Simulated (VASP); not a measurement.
Write the native input for VASP 6.6.1 that does the following.

```yaml
Task: single point
Functional: PBE
Potentials_or_basis: VASP PAW PBE potentials, release 64 (B, As)
Cutoff: 520 eV
k_mesh: 9 × 9 × 1
Occupations: gaussian, width 0.02 eV
Spin: no spin polarisation
Dipole_correction: yes
Further_INCAR_settings: ALGO = Normal; EDIFF = 1e-06; NBANDS = 11
```

The structure of BAs lies in POSCAR:

```
BAs
1.0
    3.3843615568      0.0000002956      0.0000000000
   -1.6921810344      2.9309429359      0.0000000000
    0.0000000000      0.0000000000     23.8000000000
B As
1 1
Direct
    0.3333333333      0.6666666667      0.3781512605
    0.6666666667      0.3333333333      0.3781512605
```

The cell was built by a generator and needn't be a form met in nature.

These files were run (other wordings do the same):

INCAR

```
SYSTEM = BAs
PREC     = Accurate       ! precision mode
ENCUT    = 520            ! plane-wave cutoff, eV
EDIFF    = 1E-6           ! SCF threshold, eV
ISMEAR   = 0              ! smearing method
SIGMA    = 0.02           ! smearing width, eV
LREAL    = .FALSE.        ! projectors in reciprocal space
LASPH    = .TRUE.         ! aspherical terms in the spheres
NELM     = 100            ! most SCF steps
ALGO     = Normal         ! electronic algorithm
ISIF     = 2              ! what is computed and relaxed
LWAVE    = .FALSE.        ! write WAVECAR
LCHARG   = .FALSE.        ! write CHGCAR
LDIPOL   = .TRUE.       
IDIPOL   = 3            
DIPOL    = 0.5 0.5 0.378
GGA      = PE             ! functional
NBANDS   = 11             ! bands
```

KPOINTS

```
regular mesh
0
G
  9 9 1
  0 0 0
```

Potentials or basis: VASP PAW PBE potentials, release 64 (B, As).

The run is started by

```sh
$ cat potpaw_PBE.64/B/POTCAR potpaw_PBE.64/As/POTCAR > POTCAR
$ mpirun -np 1 vasp_std > vasp.out
```

Results of the run:

* Band gap on the k mesh: 0.75 eV, direct

Wall time 39 s on 1 thread of Intel(R) Xeon(R) Platinum 8488C (Sapphire Rapids) (shared host), peak memory 0.36 GiB.
